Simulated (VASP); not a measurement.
# Al: relaxation of the atoms with PBE+D3(BJ)

Al, a slab with vacuum:

```xyz
12
Lattice="5.7276 0.0000 0.0000 0.0000 5.7276 0.0000 0.0000 0.0000 20.5500" Properties=species:S:1:pos:R:3 pbc="T T T"
Al    0.0000    0.0000    2.5000
Al    2.8638    0.0000    2.5000
Al    0.0000    2.8638    2.5000
Al    2.8638    2.8638    2.5000
Al    1.4319    1.4319    4.5250
Al    4.2957    1.4319    4.5250
Al    1.4319    4.2957    4.5250
Al    4.2957    4.2957    4.5250
Al    0.0000    0.0000    6.5500
Al    2.8638    0.0000    6.5500
Al    0.0000    2.8638    6.5500
Al    2.8638    2.8638    6.5500
```

The cell was built by a generator and needn't be a form met in nature.

```yaml
Program: VASP 6.6.1
Task: relaxation of the atoms
Functional: PBE
Dispersion: D3(BJ)
Potentials_or_basis: VASP PAW PBE potentials, release 64 (Al)
Cutoff: 400 eV
k_mesh: 6 × 6 × 1
Occupations: methfessel-paxton, width 0.1 eV
Spin: no spin polarisation
Atoms_held_fixed_from_0: "[0, 1, 2, 3, 4, 5, 6, 7]"
Further_INCAR_settings: LREAL = Auto; ALGO = Normal; EDIFF = 1e-06; ISYM = 0; IBRION = 2; EDIFFG = -0.03; NSW = 120
```

| Quantity | Value |
| --- | --- |
| Energy gained by relaxing | 0.5 meV/atom |
| Ionic steps | 5 |
| Band gap on the k mesh | none (metal or under the smearing width) |
| Dispersion energy per atom | -0.211 eV |

Step by step:
```tsv
step	energy change (eV)	largest force (eV/Å)	pressure (GPa)
1	0.0000	0.1044	-1.45
2	-0.0019	0.0975	-1.44
3	-0.0055	0.0791	-1.39
4	-0.0028	0.1217	-1.29
5	-0.0061	0.0680	-1.36
```

Final structure:
```
Al
1.0
     5.72756    0.00000    0.00000
     0.00000    5.72756    0.00000
     0.00000    0.00000   20.55000
Al
12
Direct
  0.00000 0.00000 0.12165
  0.50000 0.00000 0.12165
  0.00000 0.50000 0.12165
  0.50000 0.50000 0.12165
  0.25000 0.25000 0.22019
  0.75000 0.25000 0.22019
  0.25000 0.75000 0.22019
  0.75000 0.75000 0.22019
  0.00000 0.00000 0.31731
  0.50000 0.00000 0.31731
  0.00000 0.50000 0.31731
  0.50000 0.50000 0.31731
```

Levels at points of the mesh, in eV from the Fermi level:
```csv
k point,band 15,band 16,band 17,band 18,band 19,band 20,band 21,band 22
"(0.00, 0.00, 0.00)",-0.93,-0.69,-0.69,-0.51,-0.03,-0.03,0.18,0.18
"(0.50, 0.00, 0.00)",-0.59,-0.59,-0.48,-0.48,0.37,0.37,1.19,1.19
"(0.00, 0.50, 0.00)",-0.59,-0.59,-0.48,-0.48,0.37,0.37,1.19,1.19
"(0.50, 0.50, 0.00)",-0.05,-0.05,0.44,0.44,0.44,0.44,1.41,1.41
```

Wall time 5.7 min on 4 MPI ranks on Intel(R) Xeon(R) Platinum 8488C (Sapphire Rapids), with other jobs on the host, peak memory 0.62 GiB a rank.
